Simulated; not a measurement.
input.yaml

```yaml
crystal:
  lattice:
    - [-3.2060192355, 3.2031228845, 1.2990509641]
    - [3.2031228845, -3.2060192355, 1.2990509641]
    - [1.6336033071, 1.6336033071, -1.3043556363]
  atoms:
    - { symbol: Pd, position: [0.9999371857, 6.28143e-05, 0.0], spin: 0.5 }
    - { symbol: Pd, position: [0.7500628143, 0.2499371857, 0.5], spin: 0.5 }
hamiltonian:
  xc: pbesol
  pseudopotentials:
    kind: paw
    paw:
      Pd: "pseudopotentials/Pd.paw"
basis:
  ecutwfc: 420
  fft_grid_basis: typed
kpoints:
  mp_grid: { grid: [16, 16, 15], shift: [0, 0, 0] }
magnetization:
  spin_polarized: true
scf:
  occupations: { method: fermi_dirac, width: 0.05 }
  lower_state_search: "off"
output:
  stress: true
  write_density: true
  write_potential: true
  elf: true
  volumetric_format: npy
```

and its output:

```
Warning: the record states the generating functional pbe (its physics header spells it `PBE`), which answers neither for hamiltonian.xc's functional nor for the pbesol family's — results may be inconsistent (PPs are generated against a specific XC)
Engine: dft, aarch64-unknown-linux-gnu
Pseudopotentials: kind: paw
Pseudopotential: Pd, paw, valence charge 18, recommended cutoff 420 eV (normal) 
Functional definition: PBEsol
  exchange = pbesol_x
  correlation = pbesol_c
Crystal: 2 atoms, lattice volume = 27.178 Å³
Basis set: ecut = 420 eV, 545 PW (Γ)
Bands: 23, of which v1, the nominal top of the filled ones, is band 18 counted from 1 (17 counted from 0)
Symmetry: 4 space group operations
Space group: C2/c (ITA 15), of the structure as read, at distance tolerance 3.0e-5 Å
Magnetic group: BNS 15.85 (UNI 92), of the structure as read, at distance tolerance 3.0e-5 Å
k-points: 1025 of 3840
Non-local potential: Pd, projectors of the file, l = 0: 2, l = 1: 2, l = 2: 2, l = 3: 1
PAW form: soft (Blöchl's): semilocal exchange-correlation on the pseudo side does not see the compensation charge
PAW frozen core: Pd, regenerated for the run's functional, and the local potential with it (the file was generated under x = pbe(κ = 0.804, μ = 0.2195149727645171), c = pbe(β = 0.06672455060314922))
PAW one-centre angular grid: Pd, 590 points (default); XC on 64 Gauss nodes
Initial density: superposition of atomic densities (chi_scale 0.1, normalization cell)
Starting moments: Σ|m| = 1 μB on 2 of 2 sites
Initial wavefunctions: pseudopotential atomic-orbital guess
Functional: x = pbesol(κ = 0.804, μ = 0.12345679012345678), c = pbesol(β = 0.046)
SCF iter   1: F=—  HF=-13815.035468 eV  |F-HF|=—  |Δ(HF+E_count)|=         —  Δρ=9.87e-2 (↑9.87e-2 ↓7.11e-2)  dr2=7.21e0  dr2_m=9.41e-2  M=0.482 μB ∫|m|=0.494 μB  β_m=0.30  ethr=3.10e-3  ⟨swp⟩=5.3  Hψ=204835  notcnv=0
spin=Collinear: Kerker preconditioning applied to the charge; magnetization (m = ρ↑ − ρ↓) channel mixes plain (no charge-response kernel on spin).
SCF iter   2: F=—  HF=-13813.725441 eV  |F-HF|=—  |Δ(HF+E_count)|=    1.31e0  Δρ=6.10e-2 (↑6.10e-2 ↓4.24e-2)  dr2=2.59e0  dr2_m=5.40e-2  M=0.445 μB ∫|m|=0.462 μB  β_m=0.30  ethr=3.10e-3  ⟨swp⟩=2.5  Hψ=94177  notcnv=0  defer=740
SCF iter   3: F=—  HF=-13813.005604 eV  |F-HF|=—  |Δ(HF+E_count)|=   7.20e-1  Δρ=2.16e-2 (↑1.60e-2 ↓2.16e-2)  dr2=9.86e-2  dr2_m=2.96e-2  M=0.421 μB ∫|m|=0.443 μB  β_m=0.30  ethr=3.10e-3  ⟨swp⟩=2.6  Hψ=81242  notcnv=0  defer=741
SCF iter   4: F=—  HF=-13813.003255 eV  |F-HF|=—  |Δ(HF+E_count)|=   2.35e-3  Δρ=1.00e-2 (↑1.00e-2 ↓9.08e-3)  dr2=6.27e-3  dr2_m=2.08e-2  M=0.381 μB ∫|m|=0.404 μB  β_m=0.30  ethr=2.74e-4  ⟨swp⟩=2.0  Hψ=105672  notcnv=0  defer=919
SCF iter   5: F=—  HF=-13813.006208 eV  |F-HF|=—  |Δ(HF+E_count)|=   2.95e-3  Δρ=7.96e-3 (↑7.79e-3 ↓7.96e-3)  dr2=1.00e-3  dr2_m=1.48e-2  M=0.347 μB ∫|m|=0.371 μB  β_m=0.30  ethr=1.74e-5  ⟨swp⟩=1.9  Hψ=58273  notcnv=0  defer=919
SCF iter   6: F=—  HF=-13813.007795 eV  |F-HF|=—  |Δ(HF+E_count)|=   1.59e-3  Δρ=6.75e-3 (↑6.75e-3 ↓6.51e-3)  dr2=5.08e-5  dr2_m=1.09e-2  M=0.317 μB ∫|m|=0.339 μB  β_m=0.30  ethr=2.78e-6  ⟨swp⟩=2.3  Hψ=73278  notcnv=0  defer=919
...
SCF 1 converged in 17 iterations: F = -13813.015157 eV  dr2 = 5.42e-12
SCF converged after 17 iterations
Magnetization: -0.0000 μB (18.0000 up, 18.0000 down)
Absolute magnetization: 0.0000 μB (∫|ρ↑−ρ↓|, with the PAW one-centre terms)
Spin contamination: 0.0000 ħ² per cell (⟨S²⟩ above its minimum at these occupations)
Per-site moments (μB) at R_I (Å): [(-7.084017146670187e-8, 1.07171837727717), (-7.084017164179834e-8, 1.07171837727717)]
Free energy (F): -13813.015157 eV
Harris-Foulkes:  -13813.015157 eV  (|F-HF|=3.64e-12)
Internal energy: -13812.987960 eV  (E = F + TS)
E sigma→0 (E₀):  -13813.001559 eV
Entropy (-TS):   -0.027196 eV (-13.598 meV/atom)
Fermi energy:    21.966067 eV
--- Per-component energies (eV) ---
  E_band       = -207.415013
  E_kinetic    = 1032.300574
  E_local      = -3282.559671  (includes V_loc(G=0)·N_el)
  E_nonlocal   = 438.382292
  E_hartree    = 1344.776288
  E_xc         = -337.639835
  E_vxc        = -425.389021  (∫ρ·V_xc dr)
  E_paw        = -7369.964917  (= ΣΔE_a)
  E_vpaw       = -659.702156  (= ΣTr[D̂ρ^β])
  E_aug_tail   = 0.000396  (compensation charges beyond the density's cutoff)
  E_ewald      = -5638.888136
  E_core_change = 0.605048  (= ΣΔE_core)
  E_smearing   = -0.027196  (= −TS)
  E_closure    = 0.000000  (closes the sum)
  Σ components = -13813.015157   (vs F -13813.015157, Δ=0.00e0)
--- Stress (GPa, compression-positive) ---
       20.664742       0.580395       0.306354
        0.580395      20.664742       0.306354
        0.306354       0.306354      20.577171
  P = ⅓ Tr σ = 20.6356 GPa (206.356 kbar)
--- Band table (eV; the first three rows and the last of 2050) ---
  k-point 0 ↑: bands = ["-62.4030", "-62.3300", "-28.3444", "-27.9475", "-27.8606", "-27.8521", "-27.8484", "-27.7917", "14.0532", "15.9544", "17.9052", "18.5417", "19.1355", "19.1521", "19.2453", "19.7849", "20.9700", "21.0228", "21.9543", "22.2100", "29.1584", "39.1029", "40.1542"]
  k-point 1 ↑: bands = ["-62.3995", "-62.3281", "-28.3361", "-27.9677", "-27.8829", "-27.8598", "-27.8529", "-27.7920", "14.2126", "16.0897", "17.9109", "18.4417", "19.2008", "19.2576", "19.2661", "19.6837", "20.8939", "20.9626", "21.0237", "23.4198", "29.1479", "39.0515", "40.4032"]
  k-point 2 ↑: bands = ["-62.3897", "-62.3230", "-28.3119", "-28.0247", "-27.9461", "-27.8799", "-27.8653", "-27.7953", "14.6695", "16.4647", "17.8723", "18.1850", "19.2587", "19.3947", "19.5434", "19.5744", "19.8950", "20.9363", "21.0197", "24.8788", "29.1313", "38.5006", "41.0743"]
  k-point 1024 ↓: bands = ["-62.3054", "-62.3054", "-28.4389", "-28.4388", "-27.9593", "-27.9587", "-27.9468", "-27.9459", "15.8690", "15.8694", "16.8931", "16.8942", "20.4384", "20.4414", "22.0456", "22.0690", "22.1761", "22.1970", "23.5709", "23.5726", "31.4974", "31.4976", "37.3403"]
```

The PBEsol equation of state behind this (2 atoms in its input) took 1.8 min (wall time) on 2 threads of Arm Neoverse V1. The host was shared, so the time is rough. The program was a development build.
